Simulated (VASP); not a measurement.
## A VASP 6.6.1 single-point calculation on Na2S

INCAR

```
LWAVE = .FALSE.
NSW = 0
ENCUT = 520
LCHARG = .FALSE.
ISIF = 2
NELM = 86
IVDW = 11
GGA = PE
NBANDS = 17
LREAL = .FALSE.
LASPH = .FALSE.
SIGMA = 0.02
EDIFF = 1E-7
ISMEAR = -1
IBRION = -1
PREC = Accurate
```

KPOINTS

```
KPOINTS created by Atomic Simulation Environment
0
Gamma
8 8 8
0 0 0
```

POSCAR

```
S  Na
 1.0000000000000000
     0.0000000000000000    3.2391552886000001    3.2635710319000002
     3.2391552886000001    0.0000000000000000    3.2635710319000002
     3.2391552886000001    3.2391552886000001    0.0000000000000000
 S   Na
   1   2
Cartesian
  0.0000000000000000  0.0000000000000000  0.0000000000000000
  1.6195776443000001  1.6195776443000001  1.6317855159500001
  4.8587329329000006  4.8587329329000006  4.8953565478500014
```

The recommended PBE PAW datasets give the neutral cell 20 valence electrons.

Command

```
mpirun -np 1 vasp_std
```

OSZICAR

```
N       E                     dE             d eps       ncg     rms          rms(c)
DAV:   1     0.148702443096E+03    0.14870E+03   -0.10321E+04  2007   0.123E+03
DAV:   2     0.540178543522E+00   -0.14816E+03   -0.14317E+03  2160   0.325E+02
DAV:   3    -0.106188432590E+02   -0.11159E+02   -0.11100E+02  2505   0.888E+01
DAV:   4    -0.108097438617E+02   -0.19090E+00   -0.19074E+00  2414   0.125E+01
DAV:   5    -0.108136914959E+02   -0.39476E-02   -0.39472E-02  2700   0.178E+00    0.372E+00
DAV:   6    -0.100109163944E+02    0.80278E+00   -0.15787E+00  2743   0.555E+00    0.298E+00
DAV:   7    -0.995721865673E+01    0.53698E-01   -0.24216E-01  2448   0.209E+00    0.197E+00
DAV:   8    -0.996667430475E+01   -0.94556E-02   -0.19384E-02  2141   0.113E+00    0.592E-01
DAV:   9    -0.996667145399E+01    0.28508E-05   -0.34684E-04  2710   0.122E-01    0.613E-01
DAV:  10    -0.996971906568E+01   -0.30476E-02   -0.25921E-03  2179   0.219E-01    0.141E+00
DAV:  11    -0.997462735466E+01   -0.49083E-02   -0.66876E-02  2288   0.836E-01    0.218E+00
DAV:  12    -0.997053023503E+01    0.40971E-02   -0.47317E-03  2195   0.350E-01    0.148E+00
DAV:  13    -0.996954187810E+01    0.98836E-03   -0.75573E-04  2325   0.104E-01    0.113E+00
DAV:  14    -0.996917022802E+01    0.37165E-03   -0.11182E-04  2543   0.366E-02    0.982E-01
DAV:  15    -0.996817702590E+01    0.99320E-03   -0.18916E-03  2177   0.151E-01    0.388E-01
DAV:  16    -0.996802398441E+01    0.15304E-03   -0.57939E-04  2452   0.887E-02    0.342E-02
DAV:  17    -0.996802234315E+01    0.16413E-05   -0.12838E-05  2373   0.163E-02    0.118E-02
DAV:  18    -0.996802312389E+01   -0.78075E-06   -0.19084E-06  2390   0.576E-03    0.129E-02
DAV:  19    -0.996802305945E+01    0.64445E-07   -0.79941E-08  2252   0.157E-03
   1 F= -.10575452E+02 E0= -.10575452E+02  d E =-.922242E-12
```

From OUTCAR

```
k-points           NKPTS =     59   k-points in BZ     NKDIM =     59   number of bands    NBANDS=     17

   NELECT =      20.0000    total number of electrons

   dimension x,y,z NGX =    36 NGY =   36 NGZ =   36
   dimension x,y,z NGXF=    72 NGYF=   72 NGZF=   72

  energy-cutoff  :      520.00
  volume of cell :       68.48
      direct lattice vectors                 reciprocal lattice vectors
     0.000000000  3.239155289  3.263571032    -0.154361232  0.154361232  0.153206410
     3.239155289  0.000000000  3.263571032     0.154361232 -0.154361232  0.153206410
     3.239155289  3.239155289  0.000000000     0.154361232  0.154361232 -0.153206410

 k-points in reciprocal lattice and weights: KPOINTS created by Atomic Simulation Env
   0.00000000  0.00000000  0.00000000       0.002
   0.12500000  0.00000000  0.00000000       0.016
   0.25000000  0.00000000  0.00000000       0.016
   0.37500000  0.00000000  0.00000000       0.016
   0.50000000  0.00000000  0.00000000       0.008
   0.12500000  0.12500000  0.00000000       0.004
   0.25000000  0.12500000  0.00000000       0.016
   0.37500000  0.12500000  0.00000000       0.016
   ...

 E-fermi :   0.7677

 k-point     1 :       0.0000    0.0000    0.0000
  band No.  band energies     occupation
      1     -21.9191      2.00000
      2     -21.9191      2.00000
      3     -21.9127      2.00000
      4     -21.8598      2.00000
      5     -21.8598      2.00000
      6     -21.8591      2.00000
      7      -9.8902      2.00000
      8       0.2719      2.00000
      9       0.2856      2.00000
     10       0.2856      2.00000
     11       2.8366      0.00000
     12       8.0959      0.00000
     13       8.0959      0.00000
     14       8.0980      0.00000
     15       9.6382      0.00000
     16       9.7345      0.00000
     17      11.5265      0.00000

 k-point     2 :       0.1250    0.0000    0.0000
  band No.  band energies     occupation
      1     -21.9174      2.00000
      2     -21.9169      2.00000
      3     -21.9110      2.00000
      4     -21.8631      2.00000
      5     -21.8622      2.00000
      6     -21.8615      2.00000
      7      -9.8536      2.00000
      8      -0.0969      2.00000
      9       0.2550      2.00000
     10       0.2661      2.00000
     11       3.3196      0.00000
     12       7.8757      0.00000
     13       8.1872      0.00000
     14       8.1941      0.00000
     15       9.2748      0.00000
     16       9.3487      0.00000
     17      11.1777      0.00000

 k-point     3 :       0.2500    0.0000    0.0000
  band No.  band energies     occupation
      1     -21.9127      2.00000
      2     -21.9109      2.00000
      3     -21.9060      2.00000
      4     -21.8720      2.00000
      5     -21.8689      2.00000
      6     -21.8678      2.00000
      7      -9.7632      2.00000
      8      -0.7391      2.00000
      9       0.2047      2.00000
     10       0.2206      2.00000
     11       4.2068      0.00000
     12       7.4167      0.00000
     13       7.9758      0.00000
     14       8.0233      0.00000
     15       9.4923      0.00000
     16       9.5022      0.00000
     17      10.7191      0.00000

 ...

  Total      -0.19791    -0.19791    -0.31433     0.00000     0.00000     0.00000
  in kB      -4.63014    -4.63014    -7.35379     0.00000     0.00000     0.00000
  external pressure =       -5.54 kB  Pullay stress =        0.00 kB

 POSITION                                       TOTAL-FORCE (eV/Angst)
 -----------------------------------------------------------------------------------
      0.00000      0.00000      0.00000        -0.000000      0.000000     -0.000000
      1.61958      1.61958      1.63179         0.000000     -0.000000     -0.000000
      4.85873      4.85873      4.89536        -0.000000      0.000000      0.000000
 -----------------------------------------------------------------------------------
    total drift:                                0.000000      0.000000      0.000000

  FREE ENERGIE OF THE ION-ELECTRON SYSTEM (eV)
  ---------------------------------------------------
  free  energy   TOTEN  =       -10.5754523781 eV

  energy  without entropy=      -10.5754523781  energy(sigma->0) =      -10.57545238
```

It converged. Results: gap between bands v and c on the k mesh 2.55 eV; least direct gap on the k mesh 2.55 eV; pressure -0.6 GPa. Band v is the last that the valence electrons fill when counted band by band, and c is the next.

On sound settings PBE gives a gap of 2.55 eV on its mesh and a pressure of 1.0 GPa for the intended cell.

The run took about 93 s on one core of a shared host (Intel Xeon Platinum 8488C) and held 0.22 GiB at most.
